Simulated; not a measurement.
All numbers below come from an electronic-structure code, DFT PBE, scalar-relativistic, plane waves, PAW. All cells share a 420 eV cutoff and Γ-centred k meshes spaced at most about 0.3 Å⁻¹ (about 0.25 or finer for metals, 2π included). No spin polarisation.

Each guess is relaxed in cell and atoms at zero pressure, on a coarse mesh first where it starts far from rest and then on a converged one. The steps can't lower the symmetry of the start, but it can rise. Energies are static (0 K, no zero-point motion).

Two unrelaxed guesses for Si4Ru:

A.

```
CELL_PARAMETERS angstrom
4.14119 0.00000 0.00000
0.00000 4.14119 0.00000
0.00000 0.00000 5.17321
ATOMIC_POSITIONS crystal
Si 0.50000 0.50000 0.84857
Si 0.50000 0.50000 0.15143
Si 0.00000 0.00000 0.33517
Si 0.00000 0.00000 0.66483
Ru 0.50000 0.50000 0.50000
```

B.

```
CELL_PARAMETERS angstrom
4.04367 0.00000 0.00000
0.00000 4.04367 0.00000
0.00000 0.00000 4.04367
ATOMIC_POSITIONS crystal
Si 0.00000 0.50000 0.50000
Si 0.50000 0.50000 0.00000
Si 0.50000 0.00000 0.50000
Si 0.00000 0.00000 0.00000
Ru 0.50000 0.50000 0.50000
```

**Question.** Which guess leads to the lower structure, and by how much?

**Answer.** A ends lower, by 0.56 eV/atom. A: P4/mmm at 17.7 Å³/atom → P4/mmm at 14.8 Å³/atom; B: Pm-3m at 13.2 Å³/atom → Pm-3m at 19.3 Å³/atom. Counting Si atoms around Ru (those within 1.25 times the shortest such distance or 1.15 times the sum of covalent radii; a plus sign parts nearer from farther groups), the end of A has Ru 8+2 and the end of B has Ru 6. The end of A holds Si–Si nets (shortest 2.52 Å); in the end of B the shortest Si–Si distance is 3.24 Å. End of A. Conventional cell: a = 3.014 Å, c = 8.165 Å. Si on its first site is surrounded by 5 Si at 2.52–2.53 Å, 1 Ru at 2.82 Å and 4 Si at 3.01 Å; Si on its second site has 4 Si at 2.53 Å, 4 Ru at 2.58 Å and 5 Si at 2.91–3.01 Å; around Ru lie 8 Si at 2.58 Å, 2 Si at 2.82 Å and 4 Ru at 3.01 Å. End of B. Conventional cell: a = 4.589 Å. Si on a site of symmetry 4/mmm is surrounded by 2 Ru at 2.29 Å and 12 Si at 3.24 Å; Si on a site of symmetry m-3m is surrounded by 12 Si at 3.24 Å (long contacts); Ru is surrounded by 6 Si at 2.29 Å.

Cells without such a test can be saddle points. Shaken at random and relaxed again, the end of A came back. Neither end is the lowest form computed: that has space group P4/mmm (No. 123) and lies 0.30 eV/atom below the better end. Even the lowest of the cells shown lies +0.10 eV/atom against the elements. Some types were kept out of the candidates beforehand, so the set may lack a known form.
